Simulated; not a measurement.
input.yaml

```yaml
crystal:
  lattice:
    - [2.3069709391, 0.0, 0.0]
    - [0.0, 2.3069709391, 0.0]
    - [0.0, 0.0, 2.3069709391]
  atoms:
    - { symbol: Cr, position: [0.0, 0.0, 0.0] }
hamiltonian:
  xc: pbesol
  pseudopotentials:
    kind: paw
    paw:
      Cr: "pseudopotentials/Cr.paw"
basis:
  ecutwfc: 420
  fft_grid_basis: typed
kpoints:
  mp_grid: { grid: [15, 15, 15], shift: [0, 0, 0] }
magnetization:
  spin_polarized: false
scf:
  occupations: { method: fermi_dirac, width: 0.1 }
  lower_state_search: "off"
output:
  stress: true
```

Output

```
Warning: the record states the generating functional pbe (its physics header spells it `PBE`), which answers neither for hamiltonian.xc's functional nor for the pbesol family's — results may be inconsistent (PPs are generated against a specific XC)
Engine: dft, x86_64-unknown-linux-gnu
Pseudopotentials: kind: paw
Pseudopotential: Cr, paw, valence charge 14, recommended cutoff 420 eV (normal) 
Functional definition: PBEsol
  exchange = pbesol_x
  correlation = pbesol_c
Crystal: 1 atoms, lattice volume = 12.278 Å³
Basis set: ecut = 420 eV, 251 PW (Γ)
Bands: 11, of which v1, the nominal top of the filled ones, is band 7 counted from 1 (6 counted from 0)
Symmetry: 48 space group operations
Space group: Pm-3m (ITA 221), of the structure as read, at distance tolerance 2.3e-5 Å
k-points: 120 of 3375
Non-local potential: Cr, projectors of the file, l = 0: 3, l = 1: 2, l = 2: 3, l = 3: 1
PAW form: soft (Blöchl's): semilocal exchange-correlation on the pseudo side does not see the compensation charge
PAW frozen core: Cr, regenerated for the run's functional, and the local potential with it (the file was generated under x = pbe(κ = 0.804, μ = 0.2195149727645171), c = pbe(β = 0.06672455060314922))
PAW one-centre angular grid: Cr, 590 points (default); XC on 64 Gauss nodes
Initial density: superposition of atomic densities (neutral atoms: chi_scale 0, normalization atom), corrected by the library's trained network
Initial wavefunctions: pseudopotential atomic-orbital guess
Functional: x = pbesol(κ = 0.804, μ = 0.12345679012345678), c = pbesol(β = 0.046)
SCF iter   1: F=—  HF=-3348.143806 eV  |F-HF|=—  |Δ(HF+E_count)|=         —  Δρ=1.60e-2  dr2=2.30e-2  ethr=1.77e-3  ⟨swp⟩=3.8  Hψ=6408  notcnv=0
SCF iter   2: F=—  HF=-3348.137686 eV  |F-HF|=—  |Δ(HF+E_count)|=   6.12e-3  Δρ=2.54e-3  dr2=4.21e-4  ethr=1.64e-4  ⟨swp⟩=2.9  Hψ=3208  notcnv=0
SCF iter   3: F=—  HF=-3348.137543 eV  |F-HF|=—  |Δ(HF+E_count)|=   1.43e-4  Δρ=1.10e-3  dr2=4.12e-5  ethr=3.01e-6  ⟨swp⟩=2.2  Hψ=1666  notcnv=0
SCF iter   4: F=—  HF=-3348.137565 eV  |F-HF|=—  |Δ(HF+E_count)|=   2.23e-5  Δρ=4.33e-4  dr2=6.22e-6  ethr=2.95e-7  ⟨swp⟩=2.8  Hψ=2306  notcnv=0
SCF iter   5: F=—  HF=-3348.137569 eV  |F-HF|=—  |Δ(HF+E_count)|=   3.87e-6  Δρ=6.83e-5  dr2=1.44e-7  ethr=4.44e-8  ⟨swp⟩=2.0  Hψ=2055  notcnv=0
SCF iter   6: F=-3348.137569 eV  HF=-3348.137569 eV  |F-HF|=3.74e-10  |Δ(HF+E_count)|=   1.10e-7  Δρ=5.27e-6  dr2=9.34e-10  ethr=7.14e-10  ⟨swp⟩=4.0  Hψ=3807  notcnv=0
SCF 1 converged in 6 iterations: F = -3348.137569 eV  dr2 = 9.34e-10
SCF converged after 6 iterations
Free energy (F): -3348.137569 eV
Harris-Foulkes:  -3348.137569 eV  (|F-HF|=3.74e-10)
Internal energy: -3348.087677 eV  (E = F + TS)
E sigma→0 (E₀):  -3348.112623 eV
Entropy (-TS):   -0.049892 eV (-49.892 meV/atom)
Fermi energy:    18.000225 eV
--- Per-component energies (eV) ---
  E_band       = -160.775525
  E_kinetic    = 345.744840
  E_local      = -1298.004585  (includes V_loc(G=0)·N_el)
  E_nonlocal   = 83.401098
  E_hartree    = 564.581367
  E_xc         = -138.728601
  E_vxc        = -177.760778  (∫ρ·V_xc dr)
  E_paw        = -1169.678151  (= ΣΔE_a)
  E_vpaw       = -243.319289  (= ΣTr[D̂ρ^β])
  E_aug_tail   = 0.000318  (compensation charges beyond the density's cutoff)
  E_ewald      = -1735.563963
  E_core_change = 0.160000  (= ΣΔE_core)
  E_smearing   = -0.049892  (= −TS)
  E_closure    = 0.000000  (closes the sum)
  Σ components = -3348.137569   (vs F -3348.137569, Δ=0.00e0)
--- Stress (GPa, compression-positive) ---
        0.597641      -0.000000       0.000000
       -0.000000       0.597641       0.000000
        0.000000       0.000000       0.597641
  P = ⅓ Tr σ = 0.5976 GPa (5.976 kbar)
```

Command:

```sh
dft run input.yaml --threads 2 --pin off --max-ram 5120MiB --backend cpu --events-out ev --progress --plain --runs-dir out
```

On 2 threads of Intel(R) Xeon(R) Platinum 8559C (Emerald Rapids) (shared host) this took about 0.81 s of wall time and 1.3 s of CPU time.
